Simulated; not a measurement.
What a trial cell of CuBiH6 relaxes into

Level of theory: DFT PBE, scalar-relativistic, plane waves, PAW. Cutoff 420 eV, Γ-centred k mesh, Gaussian smearing, no spin polarisation in the final step.

The start puts CuBiH6 on the sites of a reported ZrTiF6 cell (Fm-3m, No. 225), with Bi in place of Zr, Cu in place of Ti, H in place of F, at a guessed volume.

```
Cu Bi H
1.0
     0.00000    3.77657    3.77657
     3.77657    0.00000    3.77657
     3.77657    3.77657    0.00000
Cu Bi H
1 1 6
Cartesian
  3.7766 3.7766 3.7766
  0.0000 0.0000 0.0000
  3.7766 3.7766 1.8368
  3.7766 3.7766 5.7164
  1.8368 3.7766 3.7766
  5.7164 3.7766 3.7766
  3.7766 1.8368 3.7766
  3.7766 5.7164 3.7766
```

Cell and atoms relax at zero pressure; the relaxation can't lower the symmetry of the start. After a coarse first stage the cell is made exact in the group found at 0.06 Å.

Energies over the elements count from the elements' standard structures at the same level (H₂ as a molecule), with no empirical corrections.

(1) Which crystal results?

(2) What are its volume, energy, density and gap?

## Answers

(1) It keeps Fm-3m (No. 225). Conventional cell: a = 7.370 Å. Cu has 6 H at 1.62 Å; Bi has 6 H at 2.06 Å; H is coordinated by 1 Cu at 1.62 Å.

Space group Fm-3m (No. 225). a = 7.370 Å, b = 7.370 Å, c = 7.370 Å, α = 90.00°, β = 90.00°, γ = 90.00°
| atom | site | symmetry | x | y | z |
| --- | --- | --- | --- | --- | --- |
| Cu | 4b | m-3m | 0.5000 | 0.0000 | 0.0000 |
| Bi | 4a | m-3m | 0.0000 | 0.0000 | 0.0000 |
| H | 24e | 4m.m | 0.5000 | 0.0000 | 0.7798 |

(2) The volume per atom is 12.51 Å³. The density is 4.62 g/cm³. The energy over the elements is 0.42 eV/atom and the gap on the 10×10×10 mesh is 0 eV (a metal).

The final run used a 10×10×10 mesh on its 8-atom cell and 0.10 eV smearing. For metals, differences of a few meV/atom aren't resolved. Spin–orbit coupling is left out. A structure relaxed within its symmetry needn't be a true minimum.

Cost: 3 runs of about 0.78 core-minutes in all, on Arm Neoverse V1 (shared hosts).